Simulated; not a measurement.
Input

```yaml
crystal:
  lattice:
    - [-3.0092234783, 3.0164554628, 1.2471739647]
    - [3.0164554628, -3.0092234783, 1.2471739647]
    - [1.6212092995, 1.6212092995, -1.2339285719]
  atoms:
    - { symbol: Co, position: [0.0002997818, 0.9997002182, 0.0], spin: 1.968 }
    - { symbol: Co, position: [0.7497002182, 0.2502997818, 0.5], spin: 1.968 }
hamiltonian:
  xc: r2scan
  pseudopotentials:
    kind: paw
    paw:
      Co: "pseudopotentials/Co.paw"
basis:
  ecutwfc: 500
  fft_grid_basis: typed
kpoints:
  mp_grid: { grid: [17, 17, 16], shift: [0, 0, 0] }
magnetization:
  spin_polarized: true
scf:
  occupations: { method: fermi_dirac, width: 0.05 }
  lower_state_search: "off"
output:
  stress: true
```

Output

```
Engine: dft, x86_64-unknown-linux-gnu
Pseudopotentials: kind: paw
Pseudopotential: Co, paw, valence charge 17, recommended cutoff 500 eV (meta_gga) 
Functional definition: r2SCAN
  parameter k0 = 0.174
  parameter k1 = 0.065
  parameter a1 = 4.9479
  exchange = r2scan_x(k0 = k0, k1 = k1, a1 = a1)
  correlation = r2scan_c
Crystal: 2 atoms, lattice volume = 24.421 Å³
Basis set: ecut = 500 eV, 621 PW (Γ), exchange–correlation on 144×144×80 points (64 copies of the dense FFT grid, shifted against one another)
Bands: 23, of which v1, the nominal top of the filled ones, is band 17 counted from 1 (16 counted from 0)
Symmetry: 4 space group operations
Space group: C2/c (ITA 15), of the structure as read, at distance tolerance 2.9e-5 Å
Magnetic group: BNS 15.85 (UNI 92), of the structure as read, at distance tolerance 2.9e-5 Å
k-points: 1233 of 4624
Non-local potential: Co, projectors of the file, l = 0: 3, l = 1: 2, l = 2: 3, l = 3: 1
PAW form: soft (Blöchl's): semilocal exchange-correlation on the pseudo side does not see the compensation charge
PAW frozen core: Co, regenerated for the run's functional (the file was generated under x = pbe(κ = 0.804, μ = 0.2195149727645171), c = pbe(β = 0.06672455060314922))
PAW one-centre angular grid: Co, 590 points (default); XC on 160 Gauss nodes
Initial density: superposition of atomic densities (chi_scale 0.1, normalization cell)
Starting moments: Σ|m| = 3.936 μB on 2 of 2 sites
Initial wavefunctions: pseudopotential atomic-orbital guess
Functional: x = r2scan, c = r2scan; τ floored in thin density (d = 2e-4 eV/Å³)
iter 1 solved again at ethr=1.06e-4 eV; its pass at ethr=3.10e-3 eV (dr2=3.60e-2 eV) is discarded
SCF iter   1: F=-10262.517923 eV  HF=-10262.031347 eV  |F-HF|=4.87e-1  |Δ(HF+E_count)|=         —  Δρ=5.13e-2 (↑3.67e-2 ↓5.13e-2)  dr2=3.58e-2  dr2_τ=7.21e-2  dr2_m=4.22e-1  M=3.755 μB ∫|m|=3.849 μB  β_m=1.00  ethr=1.06e-4  ⟨swp⟩=1.0  Hψ=312673  notcnv=0
SCF iter   2: F=-10262.648796 eV  HF=-10262.346303 eV  |F-HF|=3.02e-1  |Δ(HF+E_count)|=   3.15e-1  Δρ=1.85e-2 (↑1.17e-2 ↓1.85e-2)  dr2=2.01e-2  dr2_τ=1.80e-3  dr2_m=3.65e-2  M=3.700 μB ∫|m|=4.064 μB  β_m=1.00  ethr=1.05e-4  ⟨swp⟩=3.0  Hψ=132002  notcnv=0  κ⁻¹=1.0e0(r=1)
```

The run was cut off at its time limit.

The run behind this (2 atoms in its input, 2 SCF iterations) was stopped at its time limit after 1.7 min of wall time on 2 threads of Intel Xeon Platinum 8259CL (Skylake/Cascade Lake). Launch command: `dft run input.yaml --threads 2 --pin off --max-ram 6144MiB --backend cpu --events-out ev --progress --plain --runs-dir out`. The host was shared, and the program was a development build.
